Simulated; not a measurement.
Theory: DFT PBE, scalar-relativistic, plane waves, PAW. All cells share a 420 eV cutoff and Γ-centred k meshes spaced at most about 0.3 Å⁻¹ (about 0.25 or finer for metals, 2π included). No spin polarisation.

All energies are static (0 K, no zero-point motion).

Question: Order these relaxed structures of BaTlH5 by energy, lowest first, with the energy over the lowest of them.
1.

```xyz
7
Lattice="3.6986 0.0000 0.0000 0.0000 3.6986 0.0000 0.0000 0.0000 6.9904" Properties=species:S:1:pos:R:3 pbc="T T T"
Ba    0.0000    0.0000    0.0000
Tl    0.0000    0.0000    3.4952
H     1.8493    1.8493    0.0000
H     1.8493    0.0000    2.2179
H     0.0000    1.8493    2.2179
H     1.8493    0.0000    4.7725
H     0.0000    1.8493    4.7725
```

2.

```xyz
7
Lattice="4.0121 0.0000 0.0000 0.0000 4.0825 0.0000 -1.6915 0.0000 6.3867" Properties=species:S:1:pos:R:3 pbc="T T T"
Ba    2.0061    0.1703    0.0000
Tl   -0.8457    3.0863    3.1934
H     0.2702    2.2479    4.3284
H     2.0505    2.2479    2.0583
H    -0.0095    0.1269    1.9627
H     0.0000    2.1519    0.0000
H     2.3302    0.1269    4.4240
```

Answer: 2 (0 meV/atom), 1 (252 meV/atom). Forms: cell 2 P2; cell 1 P4/mmm. Counting H atoms around Ba and Tl (those within 1.25 times the shortest such distance or 1.15 times the sum of covalent radii; a plus sign parts nearer from farther groups): cell 2 has Ba 12, Tl 4; cell 1 has Ba 4+8, Tl 8. Origin: cell 1, invented; cell 2, invented, then shaken at random and relaxed again. Even the lowest of the cells shown lies +0.07 eV/atom against the elements.

Spin–orbit coupling, which can matter for Tl, is left out. With hydrogen, zero-point motion can shift such differences by 10 meV/atom or more. Cells relaxed within their symmetry can be saddle points. Some structure types and database cells were kept out of the candidates from the start, so a known form may be missing.
